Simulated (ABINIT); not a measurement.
# TiO (F-43m) in ABINIT: reference runs

Aim: a first look at TiO with PBE, on the cell as given and on a disturbed one.

Everything below comes from runs of ABINIT 10.8.3 (patched build). Logs are shortened: lines on timing, memory, paths and dates and some standing lists are left out, and cuts for length are marked. The log counts tension as positive stress, the text compression.

## (1) The structure

The structure is cubic, space group F-43m (No. 216). Conventional cell: a = 4.939 Å, b = 4.939 Å, c = 4.939 Å, α = 90.00°, β = 90.00°, γ = 90.00°. Ti (site symmetry -43m) is surrounded by 4 O at 2.14 Å. O (site symmetry -43m) is surrounded by 4 Ti at 2.14 Å.

The cell comes from a database or a generator and needn't be the stable form of this composition.

## (2) Single point, PBE

Input file run.abi:

```
pp_dirpath "./"
pseudos "Ti.GGA_PBE-JTH.xml, O.GGA_PBE-JTH.xml"

structure "poscar:POSCAR"
natom 2

ecut 23.0
pawecutdg 45.0
pawxcdev 0

kptopt 1
ngkpt 9 9 9
nshiftk 1
shiftk 0.0 0.0 0.0

ixc 11

nband 13
occopt 3
tsmear 0.00183747

nstep 100
tolvrs 1.0e-9

iomode 3
prtwf 0
prtden 0
prteig 0
prtebands 0
enunit 1
```

Input file POSCAR:

```
TiO
1.0
    0.0000000000      2.4692916300      2.4692916300
    2.4692916300      0.0000000000      2.4692916300
    2.4692916300      2.4692916300      0.0000000000
Ti O
1 1
Direct
    0.0000000000      0.0000000000      0.0000000000  Ti
    0.2500000000      0.2500000000      0.2500000000  O
```

Potentials or basis: JTH PAW PBE v2.0.

Run with:

```
abinit run.abi > log 2>&1
```

run.abo:

```text
.Version 10.8.3 of ABINIT
 Symmetries : space group F-4 3 m (#216); Bravais cF (face-center cubic)
================================================================================
 Values of the parameters that define the memory need of the present run
     intxc =       0    ionmov =       0      iscf =      17    lmnmax =      18
     lnmax =       6     mgfft =      30  mpssoang =       3    mqgrid =    3001
     natom =       2  nloc_mem =       2    nspden =       1   nspinor =       1
    nsppol =       1      nsym =      24    n1xccc =       1    ntypat =       2
    occopt =       3   xclevel =       2
       mpw =        1083          nfft =       27000          nkpt =          35
 PAW method is used; the additional fine FFT grid is defined by:
   mgfftf=        40    nfftf =     64000
================================================================================
================================================================================

--------------------------------------------------------------------------------
------------- Echo of variables that govern the present computation ------------
--------------------------------------------------------------------------------
 -outvars: echo values of preprocessed input variables --------
            acell      1.0000000000E+00  1.0000000000E+00  1.0000000000E+00 Bohr
              amu      4.78800000E+01  1.59994000E+01
             ecut      2.30000000E+01 Hartree
           enunit           1
              ixc          11
         kptrlatt        9    0    0      0    9    0      0    0    9
          kptrlen      5.93921106E+01
            natom           2
            nband          13
            ngfft          30      30      30
          ngfftdg          40      40      40
             nkpt          35
            nstep         100
             nsym          24
           ntypat           2
           occopt           3
        pawecutdg      4.50000000E+01 Hartree
         pawxcdev           0
           prtden           0
        prtebands           0
           prteig           0
            prtwf           0
            rprim      0.0000000000E+00  4.6662849057E+00  4.6662849057E+00
                       4.6662849057E+00  0.0000000000E+00  4.6662849057E+00
                       4.6662849057E+00  4.6662849057E+00  0.0000000000E+00
          spgroup         216
           tolvrs      1.00000000E-09
           tsmear      1.83747000E-03 Hartree
            typat      1  2
           useylm           1
           xangst      0.0000000000E+00  0.0000000000E+00  0.0000000000E+00
                       1.2346458150E+00  1.2346458150E+00  1.2346458150E+00
            xcart      0.0000000000E+00  0.0000000000E+00  0.0000000000E+00
                       2.3331424528E+00  2.3331424528E+00  2.3331424528E+00
             xred      0.0000000000E+00  0.0000000000E+00  0.0000000000E+00
                       2.5000000000E-01  2.5000000000E-01  2.5000000000E-01
            znucl       22.00000    8.00000

================================================================================

 chkinp: Checking input parameters for consistency.

================================================================================
== DATASET  1 ==================================================================

--- !DatasetInfo
iteration_state: {dtset: 1, }
dimensions: {natom: 2, nkpt: 35, mband: 13, nsppol: 1, nspinor: 1, nspden: 1, mpw: 1083, }
cutoff_energies: {ecut:  23.0, pawecutdg:  45.0, }
electrons: {nelect:   1.80000000E+01, charge:   0.00000000E+00, occopt:   3.00000000E+00, tsmear:   1.83747000E-03, }
meta: {optdriver: 0, ionmov: 0, optcell: 0, iscf: 17, paral_kgb: 0, }
...

 Exchange-correlation functional for the present dataset will be:
  GGA: Perdew-Burke-Ernzerhof functional - ixc=11
  J.P.Perdew, K.Burke, M.Ernzerhof, PRL 77, 3865 (1996)

 Real(R)+Recip(G) space primitive vectors, cartesian coordinates (Bohr,Bohr^-1):
 R(1)=  0.0000000  4.6662849  4.6662849  G(1)= -0.1071516  0.1071516  0.1071516
 R(2)=  4.6662849  0.0000000  4.6662849  G(2)=  0.1071516 -0.1071516  0.1071516
 R(3)=  4.6662849  4.6662849  0.0000000  G(3)=  0.1071516  0.1071516 -0.1071516
 Unit cell volume ucvol=  2.0320938E+02 bohr^3
 Angles (23,13,12)=  6.00000000E+01  6.00000000E+01  6.00000000E+01 degrees

 Coarse grid specifications (used for wave-functions):

 getcut: wavevector=  0.0000  0.0000  0.0000  ngfft=  30  30  30
         ecut(hartree)=     23.000   => boxcut(ratio)=   2.10808

 Fine grid specifications (used for densities):

 getcut: wavevector=  0.0000  0.0000  0.0000  ngfft=  40  40  40
         ecut(hartree)=     45.000   => boxcut(ratio)=   2.00725

--- Pseudopotential description ------------------------------------------------
- pspini: atom type   1  psp file is ./Ti.GGA_PBE-JTH.xml
 Pseudopotential format is: paw10
 basis_size (lnmax)=  6 (lmn_size= 18), orbitals=   0   0   1   1   2   2
 Spheres core radius: rc_sph= 2.30802695
 Shapefunction is BESSEL type: shapef(r,l)=aa(1,l)*jl(q(1,l)*r)+aa(2,l)*jl(q(2,l)*r)
 Radius for shape functions =  2.01037111
 Compensation charge density is not taken into account in XC energy/potential

- pspini: atom type   2  psp file is ./O.GGA_PBE-JTH.xml
 Pseudopotential format is: paw10
 basis_size (lnmax)=  4 (lmn_size=  8), orbitals=   0   0   1   1
 Spheres core radius: rc_sph= 1.41465230
 Shapefunction is SIN type: shapef(r)=[sin(pi*r/rshp)/(pi*r/rshp)]**2
 Radius for shape functions =  1.20231231
 Compensation charge density is not taken into account in XC energy/potential

   5.41573785E+02                                ecore*ucvol(ha*bohr**3)
--------------------------------------------------------------------------------

================================================================================

--- !BeginCycle
iteration_state: {dtset: 1, }
solver: {iscf: 17, nstep: 100, nline: 4, wfoptalg: 10, }
tolerances: {tolvrs: 1.00E-09, }
...

     iter   Etot(hartree)      deltaE(h)  residm     nres2
 ETOT  1  -72.922362111416    -7.292E+01 4.345E+00 7.508E+00
 ETOT  2  -74.922740229935    -2.000E+00 2.099E-01 3.059E+01
 ETOT  3  -74.907817056396     1.492E-02 2.349E-01 2.245E+01
 ETOT  4  -74.864900383085     4.292E-02 2.450E-02 1.346E+00
 ETOT  5  -74.870089784210    -5.189E-03 1.892E-02 1.986E+00
 ETOT  6  -74.867755920739     2.334E-03 6.702E-03 4.741E-01
 ETOT  7  -74.867151492586     6.044E-04 2.810E-03 9.635E-03
 ETOT  8  -74.867225588988    -7.410E-05 1.053E-03 3.672E-02
 ETOT  9  -74.867178215688     4.737E-05 8.221E-03 2.003E-04
 ETOT 10  -74.867182626588    -4.411E-06 5.032E-04 3.152E-04
 ETOT 11  -74.867182169004     4.576E-07 6.338E-04 1.384E-05
 ETOT 12  -74.867182199192    -3.019E-08 4.033E-04 6.209E-07
 ETOT 13  -74.867182198647     5.453E-10 1.947E-04 9.526E-08
 ETOT 14  -74.867182198462     1.847E-10 9.703E-05 2.456E-09
 ETOT 15  -74.867182198466    -3.979E-12 6.350E-05 1.157E-10

 At SCF step   15       nres2   =  1.16E-10 < tolvrs=  1.00E-09 =>converged.

 Cartesian components of stress tensor (hartree/bohr^3)
  sigma(1 1)=  7.30711410E-04  sigma(3 2)=  0.00000000E+00
  sigma(2 2)=  7.30711410E-04  sigma(3 1)=  0.00000000E+00
  sigma(3 3)=  7.30711410E-04  sigma(2 1)=  0.00000000E+00

--- !ResultsGS
iteration_state: {dtset: 1, }
comment   : Summary of ground state results
lattice_vectors:
- [  0.0000000,   4.6662849,   4.6662849, ]
- [  4.6662849,   0.0000000,   4.6662849, ]
- [  4.6662849,   4.6662849,   0.0000000, ]
lattice_lengths: [   6.59912,    6.59912,    6.59912, ]
lattice_angles: [ 60.000,  60.000,  60.000, ] # degrees, (23, 13, 12)
lattice_volume:   2.0320938E+02
convergence: {deltae: -3.979E-12, res2:  1.157E-10, residm:  6.350E-05, diffor: null, }
etotal    :  -7.48671822E+01
entropy   :   0.00000000E+00
fermie    :   2.31431904E-01
cartesian_stress_tensor: # hartree/bohr^3
- [  7.30711410E-04,   0.00000000E+00,   0.00000000E+00, ]
- [  0.00000000E+00,   7.30711410E-04,   0.00000000E+00, ]
- [  0.00000000E+00,   0.00000000E+00,   7.30711410E-04, ]
pressure_GPa:  -2.1498E+01
xred      :
- [  0.0000E+00,   0.0000E+00,   0.0000E+00, Ti]
- [  2.5000E-01,   2.5000E-01,   2.5000E-01,  O]
cartesian_forces: # hartree/bohr
- [  7.43843990E-30,   7.43843990E-30,  -2.23153197E-29, ]
- [ -7.43843990E-30,  -7.43843990E-30,   2.23153197E-29, ]
force_length_stats: {min:   2.46705142E-29, max:   2.46705142E-29, mean:   2.46705142E-29, }
...

 Integrated electronic density in atomic spheres:
 ------------------------------------------------
 Atom  Sphere_radius  Integrated_density
    1        2.30803         10.02974815
    2        1.41465          4.52942862

================================================================================

 ----iterations are completed or convergence reached----

 Mean square residual over all n,k,spin=   36.255E-08; max=  63.502E-06
 reduced coordinates (array xred) for    2 atoms
       0.000000000000      0.000000000000      0.000000000000
       0.250000000000      0.250000000000      0.250000000000
 rms dE/dt=  9.5246E-29; max dE/dt=  1.3463E-28; dE/dt below (all hartree)
    1       0.000000000000      0.000000000000     -0.000000000000
    2      -0.000000000000     -0.000000000000      0.000000000000

 cartesian coordinates (angstrom) at end:
    1      0.00000000000000     0.00000000000000     0.00000000000000
    2      1.23464581500000     1.23464581500000     1.23464581500000

 cartesian forces (hartree/bohr) at end:
    1      0.00000000000000     0.00000000000000    -0.00000000000000
    2     -0.00000000000000    -0.00000000000000     0.00000000000000
 frms,max,avg= 1.4243528E-29 2.2315320E-29   0.000E+00  0.000E+00  0.000E+00 h/b

 cartesian forces (eV/Angstrom) at end:
    1      0.00000000000000     0.00000000000000    -0.00000000000000
    2     -0.00000000000000    -0.00000000000000     0.00000000000000
 frms,max,avg= 7.3243166E-28 1.1474999E-27   0.000E+00  0.000E+00  0.000E+00 e/A
 length scales=  1.000000000000  1.000000000000  1.000000000000 bohr
              =  0.529177210544  0.529177210544  0.529177210544 angstroms
 Fermi (or HOMO) energy (eV) =   6.29758   Average Vxc (eV)= -10.05106
 Eigenvalues (   eV  ) for nkpt=  35  k points:
 kpt#   1, nband= 13, wtk=  0.00137, kpt=  0.0000  0.0000  0.0000 (reduced coord)
 -51.92469  -28.10592  -28.10592  -28.10592  -13.92810    0.23323    0.23323    0.23323
   4.92896    6.64371    6.64371    8.68020    8.68020
 prteigrs : prtvol=0 or 1, do not print more k-points.

--- !EnergyTerms
iteration_state     : {dtset: 1, }
comment             : Components of total free energy in Hartree
kinetic             :  1.51462470746135E+01
hartree             :  1.85368995738151E+01
xc                  : -6.11983454032315E+00
Ewald energy        : -5.04016563517203E+01
psp_core            :  2.66510229452251E+00
local_psp           : -5.56063796734119E+01
PAW spherical_terms :  9.13452990099982E-01
internal            : -7.48661686324042E+01
'-kT*entropy'       : -1.01250622934852E-03
total_energy        : -7.48671811386336E+01
total_energy_eV     : -2.03723978311118E+03
...

--- !EnergyTermsDC
iteration_state     : {dtset: 1, }
comment             : '"Double-counting" decomposition of free energy'
band_energy         : -1.05504966584290E+01
Ewald energy        : -5.04016563517203E+01
psp_core            :  2.66510229452251E+00
xc_dc               : -1.73038188393557E+01
PAW spherical_terms :  7.24699862745621E-01
internal            : -7.48661696922369E+01
'-kT*entropy'       : -1.01250622934852E-03
total_energy_dc     : -7.48671821984662E+01
total_energy_dc_eV  : -2.03723981195070E+03
...

--- !EnergyTermsWithPAWCore
iteration_state     : {dtset: 1, }
comment             : 'Components of total free energy, including PAW core contributions'
Total energy        : -9.29139323944540E+02
Total energy DC     : -9.29139325004373E+02
Total energy (eV)   : -2.52831690201845E+04
Total energy DC (eV): -2.52831690490241E+04
...

 Cartesian components of stress tensor (hartree/bohr^3)
  sigma(1 1)=  7.30711410E-04  sigma(3 2)=  0.00000000E+00
  sigma(2 2)=  7.30711410E-04  sigma(3 1)=  0.00000000E+00
  sigma(3 3)=  7.30711410E-04  sigma(2 1)=  0.00000000E+00

-Cartesian components of stress tensor (GPa)         [Pressure= -2.1498E+01 GPa]
- sigma(1 1)=  2.14982719E+01  sigma(3 2)=  0.00000000E+00
- sigma(2 2)=  2.14982719E+01  sigma(3 1)=  0.00000000E+00
- sigma(3 3)=  2.14982719E+01  sigma(2 1)=  0.00000000E+00

== END DATASET(S) ==============================================================
================================================================================

 -outvars: echo values of variables after computation  --------
            acell      1.0000000000E+00  1.0000000000E+00  1.0000000000E+00 Bohr
           etotal     -7.4867182198E+01
            fcart      7.4384399005E-30  7.4384399005E-30 -2.2315319702E-29
                      -7.4384399005E-30 -7.4384399005E-30  2.2315319702E-29
            rprim      0.0000000000E+00  4.6662849057E+00  4.6662849057E+00
                       4.6662849057E+00  0.0000000000E+00  4.6662849057E+00
                       4.6662849057E+00  4.6662849057E+00  0.0000000000E+00
           strten      7.3071140986E-04  7.3071140986E-04  7.3071140986E-04
                       0.0000000000E+00  0.0000000000E+00  0.0000000000E+00
           xangst      0.0000000000E+00  0.0000000000E+00  0.0000000000E+00
                       1.2346458150E+00  1.2346458150E+00  1.2346458150E+00
             xred      0.0000000000E+00  0.0000000000E+00  0.0000000000E+00
                       2.5000000000E-01  2.5000000000E-01  2.5000000000E-01
 Calculation completed.
```

It took 24 s on 1 thread of Arm Neoverse V1, shared host; peak memory 0.11 GiB.

Results:

```
Free energy                                           : -2037.2398 eV
Pressure                                              : -21.5 GPa
Band gap on the k mesh                                : none (metal or under the smearing width)
Valence electrons inside the program's atomic spheres : Ti 10.03; O 4.53
```

Caveat: so large a pressure means that the cell lies far from this level's equilibrium, or that cutoff or potentials fall short; semilocal functionals often make such compounds metallic where correlation or magnetic order opens a gap, which also shifts bond lengths.

## (3) Single point, PBE (atoms moved at random, drawn with an rms of 0.05 Å)

Input file run.abi:

```
pp_dirpath "./"
pseudos "Ti.GGA_PBE-JTH.xml, O.GGA_PBE-JTH.xml"

acell 3*1.0
rprim
     0.0000000000     4.6662849025     4.6662849025
     4.6662849025     0.0000000000     4.6662849025
     4.6662849025     4.6662849025     0.0000000000
ntypat 2
znucl 22 8
natom 2
typat 1 2
xred
     0.0030110000    -0.0003820000     0.0017830000
     0.2410670000     0.2402710000     0.2695200000
chkprim 0
chksymtnons 0
tolsym 1.0e-6

ecut 23.0
pawecutdg 45.0
pawxcdev 0

kptopt 1
ngkpt 9 9 9
nshiftk 1
shiftk 0.0 0.0 0.0

ixc 11

nband 13
occopt 3
tsmear 0.05 eV

nstep 100
tolvrs 1.0e-9

iomode 3
prtwf 0
prtden 0
prteig 0
prtebands 0
```

Potentials or basis: JTH PAW PBE v2.0.

Run with:

```
abinit run.abi > log 2>&1
```

It took 3.5 min on 1 thread of Arm Neoverse V1, shared host; peak memory 0.27 GiB.

Results (log left out):

```yaml
Free_energy: -2037.2435 eV
Pressure: -21.4 GPa
Largest_force: 0.114 eV/Å
Band_gap_on_the_k_mesh: none (metal or under the smearing width)
Valence_electrons_inside_the_program's_atomic_spheres: Ti 10.03; O 4.51
```

Forces on the atoms (eV/Å):
```
Ti  -0.028 -0.007  0.110
O    0.028  0.007 -0.110
```

Stress tensor (GPa, compression positive):
```
-21.40  -0.36  -0.04
 -0.36 -21.42   0.06
 -0.04   0.06 -21.25
```

Levels at points of the mesh, in eV from the Fermi level:
```
           k point  band 5  band 6  band 7  band 8  band 9  band 10  band 11  band 12  band 13
(0.00, 0.00, 0.00)  -20.21   -6.14   -6.04   -5.96   -1.36     0.35     0.35     2.26     2.47
```

Caveat: semilocal functionals often make such compounds metallic where correlation or magnetic order opens a gap, which also shifts bond lengths.
